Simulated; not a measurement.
## Two states of VF2

```xyz
6
Lattice="4.9098 0.0000 0.0000 0.0000 4.9098 0.0000 0.0000 0.0000 3.2274" Properties=species:S:1:pos:R:3 pbc="T T T"
V     0.0000    0.0000    0.0000
V     2.4549    2.4549    1.6137
F     1.4926    1.4926    0.0000
F     3.4172    3.4172    0.0000
F     3.9475    0.9623    1.6137
F     0.9623    3.9475    1.6137
```

The numbers come from plane-wave PAW DFT: r2SCAN, 500 eV, 5×5×7 Γ-centred k points, fermi-dirac occupations (width 0.0134 eV). Nothing was relaxed.

State A: V1 up, V2 up (collinear spin). State B: V1 up, V2 down (collinear spin).

Question: Which state is lower, and how do they differ?

Answer: State A is lower by 1.1 meV an atom at zero smearing.

```json
{"state": "A", "free energy (meV/atom)": "0.0", "largest moment in a small sphere (μB)": "2.31", "net moment (μB/cell)": "6.00", "gap on mesh (eV)": "1.44", "pressure (GPa)": "-4.2", "largest force (eV/Å)": "0.06"}
{"state": "B", "free energy (meV/atom)": "1.1", "largest moment in a small sphere (μB)": "2.30", "net moment (μB/cell)": "0.00", "gap on mesh (eV)": "2.16", "pressure (GPa)": "-4.3", "largest force (eV/Å)": "0.08"}
```

Origin: a known structure type with other elements, at an estimated volume, so it need not be a known compound. Caveats: an odd or shifted mesh can miss the band edges, so this level's true gap may be smaller.

Run times: of two timed runs behind this (inputs of 6 atoms), the shorter took 45 s of wall time and the longer 46 s, on one thread (processor not recorded). The program was a development build.
